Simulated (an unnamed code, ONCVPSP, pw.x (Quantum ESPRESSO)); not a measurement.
## From atom to crystal: ONCV potential for copper

| Property | Result |
| --- | --- |
| Element | copper (Cu) |
| Generator | ONCVPSP 4.0.1.1 (patched build) |
| Type | optimised norm-conserving Vanderbilt (ONCV) |
| Functional | PBE |
| Relativity | scalar-relativistic |
| Frozen core | [Ar] |
| Valence charge | 11 |
| Reference configuration | 3d10 4s0.75 4p0.25 |
| Partial waves | 4s: rc 1.85 bohr, ncon 4, nbas 8, qcut 4.3 1/bohr, 2 projectors, debl 2.6 Ha; 4p: rc 3.35 bohr, ncon 3, nbas 8, qcut 2.9 1/bohr, 2 projectors, debl 1.6 Ha; 3d: rc 1.30 bohr, ncon 4, nbas 9, qcut 12.8 1/bohr, 1 projector |
| Local potential | polynomial inside 1.00 bohr (lpopt 5, dvloc0 4 Ha) |
| Core correction | Teter function, fcfact 4.5, rcfact 1.55 |

Atomic tests: cutoffs needed: 62 Ha and 71 Ha (the cutoffs (Ha) at which the residual kinetic energy of the hardest occupied pseudo-wave falls to 1 and 0.1 mHa per electron); ghost test: no bound ghost flagged; GHOST(+) flagged for s at 25.7 eV; configuration tests: 1 of 4 tests not solved or not reliable.

Crystal test: bcc Cu in pw.x 7.5, no spin, 16³ k-points, Fermi–Dirac smearing 0.01 Ry, cutoffs 165/660 Ry. The reference is all-electron LAPW (unnamed code) with the same functional, mesh and smearing; V0 and B0 come from Birch–Murnaghan fits to the pressures at five volumes. Errors are pseudo minus all-electron; Δ is the rms difference of the E(V) curves that follow from these fits, minima aligned, over ±6 % about the mean V0. Mesh and smearing are coarse, so the numbers serve the comparison and aren't converged zero-temperature values; the lattice is a test structure that the element need not adopt.

```csv
V (Å³/atom),P all-electron (GPa),P pseudo (GPa)
11.418,7.97,-11.41
11.719,3.63,-33.09
12.019,-0.10,-49.65
12.319,-3.30,-61.61
12.620,-6.04,-71.48
```

All-electron: a0 = 2.885 Å (V0 = 12.01 Å³/atom), B0 = 138.4 GPa.

Pseudopotential: mean pressure error (GPa): -45.88. The pressure does not cross zero within the volumes sampled, so no fit is given. The largest radius (3.35 bohr) exceeds half the bond length (2.36 bohr), so the spheres overlap, which is one possible source of error among others. This is a poor potential for the solid. The generator flags a localised state at positive energy (s at 26 eV). Atomic configuration tests: 1 of 4 tests not solved or not reliable.

**Question.** At the middle volume, how do free energy and pressure move when the wave cutoff is lowered (ecutrho kept at four times it)?

**Answer.**

| cutoff (Ry) | shift of F (meV/atom) | shift of P (GPa) |
| --- | --- | --- |
| 74 | +40436.1 | -1885.90 |
| 99 | +4983.7 | -422.21 |
| 132 | +101.3 | -17.28 |

Input at the middle volume:

```
&control
  calculation='scf', prefix='x', pseudo_dir='./', outdir='./tmp', tstress=.true., disk_io='none'
/
&system
  ibrav=0, nat=1, ntyp=1, ecutwfc=165, ecutrho=660, nbnd=13,
  occupations='smearing', smearing='fd', degauss=0.01
/
&electrons
  conv_thr=1e-09, mixing_beta=0.4, electron_maxstep=70
/
ATOMIC_SPECIES
Cu 1.0 Cu.UPF
CELL_PARAMETERS angstrom
  -1.44301036 1.44301036 1.44301036
  1.44301036 -1.44301036 1.44301036
  1.44301036 1.44301036 -1.44301036
ATOMIC_POSITIONS crystal
Cu 0.0000 0.0000 0.0000
K_POINTS automatic
16 16 16 0 0 0
```

```bash
pw.x < Cu.scf.in > Cu.scf.out
```

Lines of the output:

```
Message from routine setup:
     using ibrav=0 with symmetry is DISCOURAGED, use correct ibrav instead
     lattice parameter (alat)  =       4.7231  a.u.
     unit-cell volume          =      81.1082 (a.u.)^3
     number of electrons       =        11.00
     number of Kohn-Sham states=           13
     kinetic-energy cutoff     =     165.0000  Ry
     charge density cutoff     =     660.0000  Ry
     scf convergence threshold =      1.0E-09
     Exchange-correlation= PBE
     number of k points=   145  Fermi-Dirac smearing, width (Ry)=  0.0100
     iteration #  1     ecut=   165.00 Ry     beta= 0.40
     total energy              =    -120.03114847 Ry
     estimated scf accuracy    <       0.41245745 Ry
     iteration #  2     ecut=   165.00 Ry     beta= 0.40
     total energy              =    -120.15246282 Ry
     estimated scf accuracy    <       0.14644763 Ry
     iteration #  3     ecut=   165.00 Ry     beta= 0.40
     total energy              =    -120.17396983 Ry
     estimated scf accuracy    <       0.00133909 Ry
     iteration #  4     ecut=   165.00 Ry     beta= 0.40
     total energy              =    -120.17439048 Ry
     estimated scf accuracy    <       0.00156853 Ry
     iteration #  5     ecut=   165.00 Ry     beta= 0.40
     total energy              =    -120.17453814 Ry
     estimated scf accuracy    <       0.00006540 Ry
     iteration #  6     ecut=   165.00 Ry     beta= 0.40
     total energy              =    -120.17454447 Ry
     estimated scf accuracy    <       0.00000350 Ry
     iteration #  7     ecut=   165.00 Ry     beta= 0.40
     total energy              =    -120.17454520 Ry
     estimated scf accuracy    <       0.00000068 Ry
     iteration #  8     ecut=   165.00 Ry     beta= 0.40
     total energy              =    -120.17454538 Ry
     estimated scf accuracy    <       0.00000050 Ry
     iteration #  9     ecut=   165.00 Ry     beta= 0.40
     total energy              =    -120.17454547 Ry
     estimated scf accuracy    <          3.0E-09 Ry
     iteration # 10     ecut=   165.00 Ry     beta= 0.40
     the Fermi energy is    12.7499 ev
!    total energy              =    -120.17454548 Ry
     estimated scf accuracy    <          2.5E-11 Ry
     smearing contrib. (-TS)   =      -0.00165596 Ry
     The total energy is F=E-TS. E is the sum of the following terms:
     one-electron contribution =     -23.22388793 Ry
     hartree contribution      =      28.20937050 Ry
     xc contribution           =     -44.41684220 Ry
     ewald contribution        =     -80.74152988 Ry
     convergence has been achieved in  10 iterations
          total   stress  (Ry/bohr**3)                   (kbar)     P=     -496.50
     Message from routine punch:
     Nothing written, as per user request (disk_io='none')
```

The run at the middle volume (145 k-points, 10 iterations) took about 25 s on one core of a shared host (AMD EPYC 9R45 96-Core Processor, 96 threads, 376 GiB, load 32).
